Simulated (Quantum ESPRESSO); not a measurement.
ReSe2:

```
Re Se
1.0
     3.72076    0.00000    0.00000
    -1.86038    3.22227    0.00000
     0.00000    0.00000    6.00236
Re Se
1 2
Direct
  0.00000 0.00000 0.00000
  0.33333 0.66667 0.25200
  0.66667 0.33333 0.74800
```

The cell comes from a database or a generator and needn't be the stable form of this composition.

Base run:

- Program: Quantum ESPRESSO 7.5
- Functional: RPBE
- Potentials or basis: SPMS 1.0 PBE
- Cutoff: 952 eV
- Density cutoff: 3810 eV
- k mesh: 6 × 6 × 3
- Occupations: gaussian, width 0.05 eV
- Spin: collinear spin, ferromagnetic start
- Starting moments: [3.0, 0.0, 0.0] μB
- Hubbard terms: Re d U = 5 eV

Its results: band gap on the k mesh 1.21 eV, indirect (least direct gap 1.45 eV); pressure 3.4 GPa; net moment 3.00 μB per cell; site moments Re +2.42; Se -0.07 μB; largest force 0.369 eV/Å.

Q: The run is repeated on the same cell with these changes: functional from RPBE to revPBE. What comes out?

A: Band gap on the k mesh 1.18 eV, indirect (least direct gap 1.45 eV); pressure 2.7 GPa; net moment 3.00 μB per cell; site moments Re +2.42; Se -0.07 μB; largest force 0.410 eV/Å.

Caveats: the potentials were made for another functional, which shifts forces and pressure; spin-orbit coupling is left out, which moves the levels of the heavy elements; an odd mesh through Γ misses points on the zone boundary, where band edges often lie; this functional lacks dispersion, which binds the layers, so the pressure and a relaxed spacing across them are unreliable.

Wall times with 3 atoms in the input: RPBE+U single point, 40 s; revPBE+U single point, 41 s. They ran on 2 MPI ranks of Arm Neoverse V2. Launch command: `OMP_NUM_THREADS=1 mpirun -n 2 pw.x -nk 2 -in pw.in > pw.out`. The times give a sense of scale, and aren't a controlled comparison. The hosts were shared, so the times are rough.
